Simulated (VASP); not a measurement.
# MoS2 in VASP: single point with r2SCAN+rVV10

Aim: the single point of MoS2 with r2SCAN+rVV10.

Everything below comes from runs of VASP 6.6.1. Logs are shortened: lines on timing, memory, paths and dates and some standing lists are left out, and cuts for length are marked.

## (1) Starting point

The cell holds a slab with vacuum, 3 atoms: a = 3.234 Å, b = 3.234 Å, c = 25.920 Å, α = 90.00°, β = 90.00°, γ = 120.00°.

The cell was built by a generator and needn't be a form met in nature.

## (2) Single point, r2SCAN+rVV10

POSCAR

```
MoS2
1.0
    3.2341236235      0.0000000000      0.0000000000
   -1.6170618117      2.8008332169      0.0000000000
    0.0000000000      0.0000000000     25.9200000000
S Mo
2 1
Direct
    0.6666666667      0.3333333333      0.2976205182
    0.6666666667      0.3333333333      0.4161832195
    0.3333333333      0.6666666667      0.3569057718
```

INCAR.step1

```
PREC = Accurate
ENCUT = 520
ISMEAR = 0
SIGMA = 0.04
LREAL = F
LASPH = T
NELM = 100
LDIPOL = T
IDIPOL = 3
DIPOL = 0.5 0.5 0.357
NBANDS = 20
GGA = PE
ALGO = Normal
EDIFF = 1E-4
LWAVE = T
LCHARG = F
```

INCAR.step2

```
PREC = Accurate
ENCUT = 520
EDIFF = 1E-6
ISMEAR = 0
SIGMA = 0.04
LREAL = F
LASPH = T
NELM = 100
ALGO = Normal
ISIF = 2
LWAVE = F
LCHARG = T
LDIPOL = T
IDIPOL = 3
DIPOL = 0.5 0.5 0.357
METAGGA = R2SCAN
LMIXTAU = T
LUSE_VDW = T
IVDW_NL = 2
BPARAM = 11.95
CPARAM = 0.0093
LELF = T
LVHAR = T
LVACPOTAV = T
NBANDS = 20
ISTART = 1
```

KPOINTS

```
regular mesh
0
Gamma
  12 12 1
```

Potentials or basis: VASP PAW PBE potentials, release 64 (S, Mo_sv).

On the command line:

```
$ cat potpaw_PBE.64/S/POTCAR potpaw_PBE.64/Mo_sv/POTCAR > POTCAR
$ cp INCAR.step1 INCAR
$ mpirun -np 1 vasp_std > vasp.out
$ cp INCAR.step2 INCAR
$ mpirun -np 1 vasp_std > vasp.out
```

OUTCAR:

```text
PREC = Accurate
   ENCUT = 520
   EDIFF = 1E-6
   ISMEAR = 0
   LREAL = F
   LASPH = T
   NELM = 100
   ISIF = 2
   METAGGA = R2SCAN
   IVDW_NL = 2
   BPARAM = 11.95
   ISTART = 1

 ion  position               nearest neighbor table
   1  0.667  0.333  0.298-   3 2.42   3 2.42   3 2.42
   2  0.667  0.333  0.416-   3 2.42   3 2.42   3 2.42
   3  0.333  0.667  0.357-   2 2.42   2 2.42   2 2.42   1 2.42   1 2.42   1 2.42

  LATTYP: Found a hexagonal cell.
 ALAT       =     3.2341236235
 C/A-ratio  =     8.0145359354

  Lattice vectors:

 A1 = (   3.2341236235,   0.0000000000,   0.0000000000)
 A2 = (  -1.6170618117,   2.8008332169,   0.0000000000)
 A3 = (   0.0000000000,   0.0000000000,  25.9200000000)

Analysis of symmetry for initial positions (statically):
=====================================================================
 Subroutine PRICEL returns:
 Original cell was already a primitive cell.

 Routine SETGRP: Setting up the symmetry group for a
 hexagonal supercell.

 Subroutine GETGRP returns: Found 12 space group operations
 (whereof  6 operations were pure point group operations)
 out of a pool of 24 trial point group operations.

The static configuration has the point symmetry C_3v.
 The point group associated with its full space group is D_3h.

Analysis of symmetry for dynamics (positions and initial velocities):
=====================================================================
 Subroutine PRICEL returns:
 Original cell was already a primitive cell.

 Routine SETGRP: Setting up the symmetry group for a
 hexagonal supercell.

 Subroutine GETGRP returns: Found 12 space group operations
 (whereof  6 operations were pure point group operations)
 out of a pool of 24 trial point group operations.

The dynamic configuration has the point symmetry C_3v.
 The point group associated with its full space group is D_3h.

 Subroutine INISYM returns: Found 12 space group operations
 (whereof  6 operations are pure point group operations),
 and found     1 'primitive' translations

----------------------------------------------------------------------------------------

                                     Primitive cell

  volume of cell :     234.7896

  direct lattice vectors                    reciprocal lattice vectors
     3.234123623  0.000000000  0.000000000     0.309202775  0.178518306  0.000000000
    -1.617061812  2.800833217  0.000000000     0.000000000  0.357036611  0.000000000
     0.000000000  0.000000000 25.920000000     0.000000000  0.000000000  0.038580247
[... 84 lines left out ...]
   IBRION =     -1    ionic relax: 0-MD 1-quasi-New 2-CG
   NFREE  =      0    steps in history (QN), initial steepest desc. (CG)
   ISIF   =      2    stress and relaxation
   ISYM   =      2    0-nonsym 1-usesym 2-fastsym
   POTIM  = 0.5000    time-step for ionic-motion
   TEBEG  =    0.0;   TEEND  =   0.0 temperature during run
   PSTRESS=    0.0 pullay stress
   NELECT =      26.0000    total number of electrons
   NUPDOWN=      -1.0000    fix difference up-down
   EMIN   =  10.00;   EMAX   =-10.00  energy-range for DOS
   EFERMI =   0.00;   METHOD = LEGACY
   ISMEAR =     0;   SIGMA  =   0.04  broadening in eV -4-tet -1-fermi 0-gaus
   EFERMI_NEDOS =   21; number of points for ismear=-14 and -15
   IALGO  =     38    algorithm
   IMIX   =      4    mixing-type and parameters
     AMIX     =   0.40;   BMIX     =  1.00
     AMIX_MAG =   1.60;   BMIX_MAG =  1.00
  volume/ion in A,a.u.               =      78.26       528.15
  Fermi-wavevector in a.u.,A,eV,Ry     =   0.786152  1.485611  8.408869  0.618034
  Thomas-Fermi vector in A             =   1.890632
   LORBIT       =      0    0 simple, 1 ext, 2 COOP (PROOUT), +10 PAW based schemes
   METAGGA = R2SCAN    functional components
   LHFCALC =     F    Hartree Fock is set to
   AEXX    =    0.0000 exact exchange contribution
   IVDW_NL    =     2    kernel type
   BPARAM     =11.9500
   IVDW    =     0    specifies the selected vdW correction
   LEPSILON=     F    determine dielectric tensor
   LRPA    =     F    only Hartree local field effects (RPA)
 non-spin polarized calculation
 Gauss-broadening in eV      SIGMA  =   0.04
  energy-cutoff  :      520.00
  volume of cell :      234.79
 maximum number of plane-waves:      6426
   NGX = 13   NGY = 13   NGZ = 97

 number of electron      26.0000002 magnetization

 dipolmoment           0.000000      0.000000      0.001380 electrons x Angstroem

 Free energy of the ion-electron system (eV)
  ---------------------------------------------------
  ext. energy  EPLUGINS =         0.00000000
  ---------------------------------------------------
  free energy    TOTEN  =       -44.31803014 eV

  energy without entropy =      -44.31803014  energy(sigma->0) =      -44.31803014

 E-fermi :  -2.7478     XC(G=0):  -2.9340

 val. band max:       -3.0484978856   @ k =   0.0000   0.0000   0.0000
 cond. band min:      -1.7291014226   @ k =   0.3333   0.3333   0.0000
 fundamental gap:      1.3193964630
 Fermi energy:        -2.7478363454

 k-point     1 :       0.0000    0.0000    0.0000
  band No.  band energies     occupation
      1     -66.1163      2.00000
      2     -39.4961      2.00000
      3     -39.3458      2.00000
      4     -39.3458      2.00000
      5     -17.9205      2.00000
      6     -16.4912      2.00000
[... 426 lines left out ...]
     19       4.9080      0.00000
     20       6.9239      0.00000

------------------------ aborting loop because EDIFF is reached ----------------------------------------

  FORCE on cell =-STRESS in cart. coord.  units (eV):
  Direction    XX          YY          ZZ          XY          YZ          ZX
  --------------------------------------------------------------------------------------
  -------------------------------------------------------------------------------------
  Total       -1.7805870     -1.7805870      0.0105457     -0.0000000      0.0000000      0.0000000
  in kB      -12.1505218    -12.1505218      0.0719627     -0.0000000      0.0000000      0.0000000
  external PRESSURE =      -8.0763603 kB  Pullay stress =       0.0000000 kB

 VOLUME and BASIS-vectors are now :
 -----------------------------------------------------------------------------
  energy-cutoff  :      520.00
  volume of cell :      234.79
      direct lattice vectors                 reciprocal lattice vectors
     3.234123623  0.000000000  0.000000000     0.309202775  0.178518306  0.000000000
    -1.617061812  2.800833217  0.000000000     0.000000000  0.357036611  0.000000000
     0.000000000  0.000000000 25.920000000     0.000000000  0.000000000  0.038580247

 POSITION                                       TOTAL-FORCE (eV/Angst)
 -----------------------------------------------------------------------------------
      1.61706      0.93361      7.71432        -0.000000      0.000000     -0.008319
      1.61706      0.93361     10.78747         0.000000      0.000000      0.008319
     -0.00000      1.86722      9.25100        -0.000000     -0.000000      0.000000
 -----------------------------------------------------------------------------------
    total drift:                                0.000000     -0.000001      0.201215

  FREE ENERGIE OF THE ION-ELECTRON SYSTEM (eV)
  ---------------------------------------------------
  free  energy   TOTEN  =       -44.3180301445 eV

  energy  without entropy=      -44.3180301445  energy(sigma->0) =      -44.31803014

 vacuum level on the upper side and lower side of the slab         2.967         2.939
```

OUTCAR.step1:

```text
PREC = Accurate
   ENCUT = 520
   ISMEAR = 0
   LREAL = F
   LASPH = T
   NELM = 100
   GGA = PE
[... 662 lines left out ...]
      1.61706      0.93361     10.78747         0.000000     -0.000000      0.175144
     -0.00000      1.86722      9.25100        -0.000000      0.000000     -0.000000
 -----------------------------------------------------------------------------------
    total drift:                                0.000000     -0.000000      0.176758

  FREE ENERGIE OF THE ION-ELECTRON SYSTEM (eV)
  ---------------------------------------------------
  free  energy   TOTEN  =       -21.8296033081 eV

  energy  without entropy=      -21.8296033081  energy(sigma->0) =      -21.82960331

 vacuum level on the upper side and lower side of the slab         2.926         2.898
```

OSZICAR.step1:

```text
N       E                     dE             d eps       ncg     rms          rms(c)
DAV:   1     0.146766401207E+03    0.14677E+03   -0.12976E+04  1056   0.985E+02
DAV:   2    -0.108102357308E+02   -0.15758E+03   -0.15383E+03  1072   0.212E+02
DAV:   3    -0.232529116415E+02   -0.12443E+02   -0.12366E+02  1040   0.538E+01
DAV:   4    -0.234130583434E+02   -0.16015E+00   -0.15990E+00   968   0.678E+00
DAV:   5    -0.234168669013E+02   -0.38086E-02   -0.38082E-02  1048   0.102E+00    0.228E+01
DAV:   6    -0.222606231888E+02    0.11562E+01   -0.12805E+01   820   0.204E+01    0.886E+00
DAV:   7    -0.220425965180E+02    0.21803E+00   -0.59962E+00   832   0.134E+01    0.579E+00
DAV:   8    -0.218336654463E+02    0.20893E+00   -0.11241E+00   880   0.616E+00    0.147E+00
DAV:   9    -0.218336530254E+02    0.12421E-04   -0.35386E-02   980   0.114E+00    0.742E-01
DAV:  10    -0.218302130274E+02    0.34400E-02   -0.17054E-02   908   0.784E-01    0.153E-01
DAV:  11    -0.218298338305E+02    0.37920E-03   -0.67497E-04   952   0.175E-01    0.610E-02
DAV:  12    -0.218296928424E+02    0.14099E-03   -0.14589E-04   756   0.634E-02    0.258E-02
DAV:  13    -0.218296033081E+02    0.89534E-04   -0.16485E-04   780   0.591E-02
   1 F= -.21829603E+02 E0= -.21829603E+02  d E =-.498714E-26
```

Wall time 7.7 min (1 thread of Intel Xeon Platinum 8488C (Sapphire Rapids), shared host); peak memory 0.8 GiB.

Results:

```yaml
Free_energy: -44.3180 eV
Largest_force: 0.008 eV/Å
Band_gap_on_the_k_mesh: 1.32 eV, indirect (least direct gap 1.60 eV)
Ionisation_potential_of_the_upper_face: 6.02 eV
```

Forces in eV/Å, atoms in the order of the input:
```
S    0.000  0.000 -0.008
S    0.000  0.000  0.008
Mo   0.000  0.000  0.000
```

Caveat: the PAW data sets were made with another functional, which shifts forces and pressure a little. r2SCAN opens gaps a little over a GGA but as a rule still falls short of measured ones.
